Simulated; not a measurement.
Sb$_{2}$Se$_{3}$, a known structure type with other elements, at an estimated volume

```yaml
crystal:
  lattice:
    - [0.00000, 3.90168, 0.00000]
    - [6.99270, -1.95084, 0.00000]
    - [0.84877, 0.00000, -9.70146]
  atoms:
    - { symbol: Sb, position: [0.20500, 0.41000, 0.85500] }
    - { symbol: Sb, position: [0.79500, 0.59000, 0.14500] }
    - { symbol: Sb, position: [0.61500, 0.23000, 0.55500] }
    - { symbol: Sb, position: [0.38500, 0.77000, 0.44500] }
    - { symbol: Se, position: [0.03200, 0.06400, 0.71800] }
    - { symbol: Se, position: [0.96800, 0.93600, 0.28200] }
    - { symbol: Se, position: [0.78000, 0.56000, 0.66300] }
    - { symbol: Se, position: [0.22000, 0.44000, 0.33700] }
    - { symbol: Se, position: [0.37500, 0.75000, 0.96600] }
    - { symbol: Se, position: [0.62500, 0.25000, 0.03400] }
```

Level: PBEsol, no spin polarisation; 420 eV; 7×7×3 Γ-centred mesh; fermi-dirac occupations (width 0.1 eV); the program, fixed geometry.

What is the band gap?

The gap is 0.43 eV, indirect (the least direct gap found is 0.49 eV).

Which orbitals make up the band edges?

Within 0.7 eV of the edges, the states project mainly on Se p (70 %) and Sb s (18 %) below the gap and on Sb p (52 %) and Se p (33 %) above it.

What is the formation energy?

-0.23 eV an atom against the elements' usual phases (free molecules for gases, crystals otherwise, with no correction for O₂ or N₂), so it is bound against them; other compounds may still compete. Relaxing would lower it.

What does the stress say?

The pressure is 2.2 GPa (compression positive), so with the atoms held at these fractions the cell would first expand. The principal stresses 1.0, 2.2, 3.2 GPa differ, so its shape would change too.

Where is the largest force?

The largest is on Sb1 (and as large on other atoms): 0.63 eV/Å, components (-0.30, 0.00, -0.55). It makes 95° with the line to a nearest neighbour, Se9 at 2.70 Å.

Origin: a known structure type with other elements, at an estimated volume, so it need not be a known compound. Caveats: no spin-orbit coupling, which can shift this gap by tenths of an eV.

Run time: the run behind this (10 atoms in its input) needed 3.1 min on one thread (processor not recorded). The program was a development build.
